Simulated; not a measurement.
# Two states of Rb2V2HBr6

```
V Rb Br H
1.0
     7.54173    0.02317   -0.03470
    -3.75080    6.44100    0.00656
    -0.02942   -0.01056    6.37057
V Rb Br H
2 2 6 1
Direct
  0.00720 0.98946 0.99595
  0.96606 0.98602 0.50652
  0.34863 0.66005 0.75926
  0.67678 0.33731 0.25262
  0.19715 0.34026 0.23522
  0.83144 0.16460 0.75107
  0.65336 0.84263 0.25151
  0.83929 0.64051 0.74662
  0.14975 0.83536 0.26484
  0.32491 0.17206 0.73335
  0.68740 0.35416 0.85091
```

Method: PBE; PAW, plane waves to 420 eV, 3×3×3 (shifted by 0, 0.5, 0.5 steps) mesh, gaussian occupations (width 0.0406 eV), atoms fixed. The cell carries a charge of -1 e on a uniform background.

State A: V1 down, V2 up (collinear spin). State B: no moments (no spin polarisation).

Compare the two self-consistent states.

State A is lower by 236.8 meV an atom at zero smearing; in free energy at this smearing B lies +235.7 meV an atom from A.

```csv
state,free energy (meV/atom),largest moment in a small sphere (μB),net moment (μB/cell),gap on mesh (eV),pressure (GPa),largest force (eV/Å)
A,0.0,2.51,0.00,0.31,n/a,1.46
B,235.7,0.00,0.00,metal,n/a,1.38
```

Origin: a cell with a point defect, so it need not be a known compound. Caveats: an odd or shifted mesh can miss the band edges, so this level's true gap may be smaller; charged cell with a uniform background; the k mesh is coarse if the cell is a metal.

Time and hardware: of two timed runs behind this (inputs of 11 atoms), the shorter took 1.9 min of wall time and the longer 2.6 min, on 2 threads (processor not recorded). Launch command: `dft run input.yaml --threads 2 --pin off --max-ram 5120MiB --backend cpu --events-out ev --progress --plain --runs-dir out`. The program was a development build.
